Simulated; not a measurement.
GdRu4: input and output

input.yaml

```yaml
crystal:
  lattice:
    - [-0.09609, 3.754647, 3.895053]
    - [3.682057, 0.052459, 3.746503]
    - [3.730905, 3.654946, 0.003611]
  atoms:
    - { symbol: Gd, position: [0.24736, 0.244186, 0.246755] }
    - { symbol: Ru, position: [0.627487, 0.632861, 0.618479] }
    - { symbol: Ru, position: [0.13338, 0.618192, 0.622188] }
    - { symbol: Ru, position: [0.617618, 0.627268, 0.122641] }
    - { symbol: Ru, position: [0.618664, 0.129115, 0.64351] }
kpoints:
  mp_grid: { grid: [4, 4, 4], shift: [0.0, 0.5, 0.0] }
magnetization:
  spin_polarized: false
scf:
  occupations: { method: fermi_dirac }
  lower_state_search: "off"
  max_iter: 200
hamiltonian:
  pseudopotentials: { kind: paw }
  xc: r2scan
basis:
  ecutwfc: 500
  fft_grid_basis: typed
output:
  forces: true
  stress: true
  eigenvalues: true
  bader: true
  populations: true
  elf: true
  write_potential: true
  volumetric_format: npy
  dos:
    e_range: [-12, 8]
    de: 0.05
    projected: { site_lists: { Gd: [Gd], Ru: [Ru] } }
checkpoint:
  read: saved_state
```

The run starts from an earlier solution of this cell. 

Parts of the output:

```
Gd: projections on atomic orbitals take those of the free atom [Kr 4d10] 4f7 5s2 5p6 5d1 6s2, of charge +0.00 (hamiltonian.pseudopotentials.projection_atoms); the dataset's partial waves leave at most 2.5e-4 of an orbital's norm unspanned inside its sphere
Pseudopotentials: kind: paw
Pseudopotential: Gd, paw, valence charge 18, recommended cutoff 500 eV (meta_gga), Gd.paw
Pseudopotential: Ru, paw, valence charge 16, recommended cutoff 500 eV (meta_gga), Ru.paw
Functional definition: r2SCAN
  exchange = r2scan_x(k0 = k0, k1 = k1, a1 = a1)
  correlation = r2scan_c
Crystal: 5 atoms, lattice volume = 105.404 Å³
Basis set: ecut = 500 eV, 2689 PW (Γ), exchange–correlation on 160×160×160 points (64 copies of the dense FFT grid, shifted against one another)
Bands: 50, of which v1, the nominal top of the filled ones, is band 41 counted from 1 (40 counted from 0)
Symmetry: 1 space group operations
Space group: P1 (ITA 1), of the structure as read, at distance tolerance 4.7e-5 Å
k-points: 32 of 64 (time reversal used)
Initial density: read from a saved state, or passed on in memory by an earlier SCF of this step, an earlier step, the calling program or the single point that the run made first
Functional: x = r2scan, c = r2scan; τ floored in thin density (d = 2e-4 eV/Å³)
SCF iter   1: F=-32897.5366 eV  Δρ=1.67e-2  dr2=3.19e-2  dr2_τ=2.31e-1
SCF iter   2: F=-32897.5626 eV  Δρ=3.91e-3  dr2=1.40e-2  dr2_τ=1.08e-3
SCF iter   3: F=-32897.5228 eV  Δρ=5.98e-3  dr2=4.12e-2  dr2_τ=1.70e-4  recentre
SCF iter   4: F=-32897.5715 eV  Δρ=6.61e-4  dr2=3.99e-4  dr2_τ=1.42e-4
SCF iter   5: F=-32897.5677 eV  Δρ=1.76e-3  dr2=3.83e-3  dr2_τ=1.60e-5
SCF iter   6: F=-32897.5644 eV  Δρ=2.31e-3  dr2=6.67e-3  dr2_τ=2.37e-5
SCF iter   7: F=-32897.5711 eV  Δρ=7.38e-4  dr2=7.39e-4  dr2_τ=3.20e-6
SCF iter   8: F=-32897.5719 eV  Δρ=5.17e-5  dr2=3.19e-6  dr2_τ=1.76e-7
SCF iter   9: F=-32897.5719 eV  Δρ=7.13e-5  dr2=6.18e-6  dr2_τ=6.64e-8
SCF iter  10: F=-32897.5719 eV  Δρ=4.35e-5  dr2=2.45e-6  dr2_τ=1.72e-8
SCF iter  11: F=-32897.5719 eV  Δρ=1.37e-5  dr2=2.10e-7  dr2_τ=3.94e-9
SCF iter  12: F=-32897.5719 eV  Δρ=8.20e-5  dr2=8.79e-6  dr2_τ=4.61e-8
SCF iter  13: F=-32897.5719 eV  Δρ=1.08e-4  dr2=1.49e-5  dr2_τ=7.57e-8
SCF iter  14: F=-32897.5719 eV  Δρ=2.63e-5  dr2=6.06e-7  dr2_τ=3.50e-8
SCF iter  15: F=-32897.5719 eV  Δρ=2.69e-5  dr2=8.12e-7  dr2_τ=2.23e-8
SCF iter  16: F=-32897.5719 eV  Δρ=1.43e-5  dr2=2.17e-7  dr2_τ=5.45e-9
SCF iter  17: F=-32897.5719 eV  Δρ=3.66e-5  dr2=1.72e-6  dr2_τ=9.73e-9  recentre
SCF iter  18: F=-32897.5719 eV  Δρ=7.09e-6  dr2=2.27e-8  dr2_τ=1.20e-9
Free energy (F): -32897.5719 eV
Harris-Foulkes:  -32897.5719 eV  (|F-HF|=8.66e-8)
Internal energy: -32897.1737 eV  (E = F + TS)
E sigma→0 (E₀):  -32897.3728 eV
Entropy (-TS):   -0.3982 eV (-79.637 meV/atom)
Fermi energy:    14.3700 eV
--- Forces (eV/Å), atoms counted from 1 ---
  atom   1  Gd     0.3204    -0.1458    -0.1624
  atom   2  Ru    -0.0506     0.5655     0.1159
  atom   3  Ru    -0.0724    -0.2021    -0.2236
  atom   4  Ru    -0.1130    -0.2551     0.3921
  atom   5  Ru    -0.0843     0.0375    -0.1220
--- Stress (GPa, compression-positive) ---
       -9.6902      -0.3414       1.0791
       -0.3427     -10.2355      -1.4176
        1.0748      -1.4159      -9.3175
  P = ⅓ Tr σ = -9.7477 GPa (-97.477 kbar)
--- Löwdin populations: 5 sites ---
  site symbol       q [e]
     0     Gd     17.7328
     1     Ru     15.9895
     2     Ru     16.0217
     3     Ru     15.9976
     4     Ru     15.9856
  spilling = 0.0033 (of n_electrons = 82.0000)
--- Bader charges: 5 sites ---
  site symbol  charge [e]  shift [e]
     0     Gd      1.4686     0.0000
     1     Ru     -0.3609     0.0000
     2     Ru     -0.3851     0.0000
     3     Ru     -0.3651     0.0000
     4     Ru     -0.3575     0.0000
```

Origin: a cell with a point defect, so it need not be a known compound. Caveats: no spin polarisation, so a magnetic state may lie lower; open f shell without moments; the k mesh is coarse if the cell is a metal.

Cost: the run behind this (5 atoms in its input) needed 3.4 min of wall time on one thread (processor not recorded). The program was a development build.
